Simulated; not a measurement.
# Structure optimisation: lutetium, beta-Sn type

These are results of an electronic-structure code, DFT, RPBE, plane waves (420 eV) with PAW, scalar-relativistic, not measurements. The PAW files were generated under PBE, with cores re-solved for the functional.

k-point mesh 11×11×7, Fermi-Dirac smearing 0.1 eV, no spin polarisation. Cell and atoms relax.

Starting structure:

```
CELL_PARAMETERS angstrom
-3.04962 3.04962 1.66509
3.04962 -3.04962 1.66509
3.04962 3.04962 -1.66509
ATOMIC_POSITIONS crystal
Lu 0.00000 0.00000 0.00000
Lu 0.75000 0.25000 0.50000
```

Question: The pressure at the start is 1.1 GPa. By how much does the volume change?

Answer: From 30.97 to 32.01 Å³ per atom, 3.3 %. The final cell has a = 6.218 Å, c = 3.311 Å (c/a = 0.532).

Question: How much energy does the relaxation gain?

Answer: 6.5 meV per atom.

The k-point mesh keeps fewer symmetry operations than the starting structure has, so the cell can leave it.

Timing: the RPBE relaxation behind this (2 atoms in its input) took 34 s of wall time on 2 threads of Intel Xeon 6975P-C (Granite Rapids). The host was shared with other jobs. The program was a development build.
